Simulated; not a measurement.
All numbers below come from an electronic-structure code, DFT PBE, scalar-relativistic, plane waves, PAW. All cells share a 420 eV cutoff and Γ-centred k meshes spaced about 0.3 Å⁻¹ or finer (0.25 for metals, 2π included). No spin polarisation.

Temperature and zero-point effects are left out.

Two forms of RbBH4 were relaxed alike.

1. Space group Immm (No. 71), orthorhombic, a = 4.108 Å, b = 5.911 Å, c = 6.814 Å. Rb is surrounded by 4 H at 2.71 Å and 4 H at 3.00 Å; B has 2 H at 1.19 Å and 2 H at 1.56 Å; around H on a site of symmetry m2m lie 1 B at 1.19 Å, 2 H at 1.96 Å, 1 H at 2.38 Å and 2 Rb at 2.71 Å; H on a site of symmetry 2mm is surrounded by 1 H at 0.99 Å, 1 B at 1.56 Å, 2 H at 1.96 Å, 1 B at 2.55 Å, 2 H at 2.81 Å and 2 Rb at 3.00 Å.

2. Space group P4mm (No. 99), tetragonal, a = 4.227 Å, c = 5.208 Å. Rb is surrounded by 8 H at 3.35 Å, 4 B at 3.36 Å and 8 H at 3.74 Å; B is surrounded by 4 H at 1.26 Å, 4 H at 3.35 Å and 4 Rb at 3.36 Å; H is surrounded by 1 B at 1.26 Å, 2 H at 1.38 Å, 1 H at 1.95 Å, 1 H at 2.27 Å, 1 B at 3.35 Å, 2 Rb at 3.35 Å, 4 H at 3.39 Å and 2 Rb at 3.74 Å.

**Question.** Which is lower in energy, and by how much?

**Answer.** Cell 2 is lower, by 37 meV/atom. Cell 1 has space group Immm (No. 71), 13.8 Å³/atom and no gap on its mesh; cell 2 has space group P4mm (No. 99), 15.5 Å³/atom and a gap of 1.54 eV. The shortest distance is 0.99 Å (H–H) in cell 1 and 1.26 Å (B–H) in cell 2. The lower one is the more open, so pressure narrows the difference. Even the lower one lies +0.28 eV/atom against the reference forms of the elements (uncorrected), so neither is stable at this level. Both come from trial cells of a structure search, whose lowest cell (Cm, 16.8 Å³/atom) lies 0.67 eV/atom below the lower of the two. The part of the Crystallography Open Database at hand lists RbBH4 in space groups No. 21, 121, 129; no cell shown has one of them.

Kohn–Sham gaps at this level usually fall short of measured ones. With hydrogen, zero-point motion can shift such differences by 10 meV/atom or more. Cells relaxed within their symmetry can be saddle points. Some candidate types were left out of the draw beforehand, so a known form may be missing.

Timing: 3 of the runs behind this (PBE cell relaxation; inputs of 6 atoms) took 29 to 53 s of wall time each, on one thread of Arm Neoverse V2. Launch command: `dft run input.yaml --threads 1 --pin off --max-ram 2560MiB --backend cpu --events-out ev --progress --plain --runs-dir out`. The hosts were shared with other jobs. The program was a development build.
